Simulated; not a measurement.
All numbers below come from DFT PBE, scalar-relativistic, plane waves, PAW. Settings: cutoff 420 eV, Γ-centred meshes spaced at most about 0.3 Å⁻¹, and about 0.25 Å⁻¹ or finer for metals (2π included), Gaussian smearing. No spin polarisation.

Each guess is relaxed in cell and atoms at zero pressure, on a coarse mesh first where it starts far from rest and then on a converged one. The steps can't lower the symmetry of the start, but it can rise. Energies are static (0 K, no zero-point motion).

Two unrelaxed guesses for Cs₃In:

A.

```
Cs In
1.0
    -2.77217    2.77217    5.59272
     2.77217   -2.77217    5.59272
     2.77217    2.77217   -5.59272
Cs In
3 1
Direct
  0.75000 0.25000 0.50000
  0.25000 0.75000 0.50000
  0.50000 0.50000 0.00000
  0.00000 0.00000 0.00000
```

B.

```
Cs In
1.0
     6.75123    0.00000    0.00000
    -3.37561    5.84673    0.00000
     0.00000    0.00000   11.99011
Cs In
6 2
Direct
  0.33333 0.66667 0.91813
  0.66667 0.33333 0.41813
  0.00000 0.00000 0.25000
  0.66667 0.33333 0.08187
  0.00000 0.00000 0.75000
  0.33333 0.66667 0.58187
  0.66667 0.33333 0.75000
  0.33333 0.66667 0.25000
```

**Question.** Do they relax into the same structure? If not, which is lower?

**Answer.** No. B ends lower, by 50 meV/atom. A: I4/mmm at 43.0 Å³/atom → Fm-3m (BiF3 (D0_3) type) at 64.2 Å³/atom; B: P6_3/mmc at 59.2 Å³/atom → P6_3/mmc (Na3As type) at 70.5 Å³/atom. Counting all near atoms (those within 1.25 times the shortest distance at each site; a plus sign parts nearer from farther groups; a slash parts the counts of unlike sites), the end of A has Cs 8+6, In 8+6 and the end of B has Cs 3+6/11, In 5+6. End of A. Conventional cell: a = 10.091 Å. Cs on a site of symmetry m-3m has 8 Cs at 4.37 Å and 6 In at 5.05 Å; around Cs on a site of symmetry -43m lie 4 Cs at 4.37 Å, 4 In at 4.37 Å and 6 Cs at 5.05 Å; around In lie 8 Cs at 4.37 Å and 6 Cs at 5.05 Å. End of B. Conventional cell: a = 7.131 Å, c = 12.817 Å. Around Cs on a site of symmetry 3m lie 1 In at 4.16 Å, 7 Cs at 4.50–4.69 Å and 3 In at 4.69 Å; around Cs on a site of symmetry -6m2 lie 3 In at 4.12 Å and 6 Cs at 4.69 Å; around In lie 5 Cs at 4.12–4.16 Å and 6 Cs at 4.69 Å.

Ends held by symmetry can be saddle points. Even the lowest of the cells shown lies +0.06 eV/atom against the elements. Some candidate types were left out of the draw beforehand, so a known form may be missing.
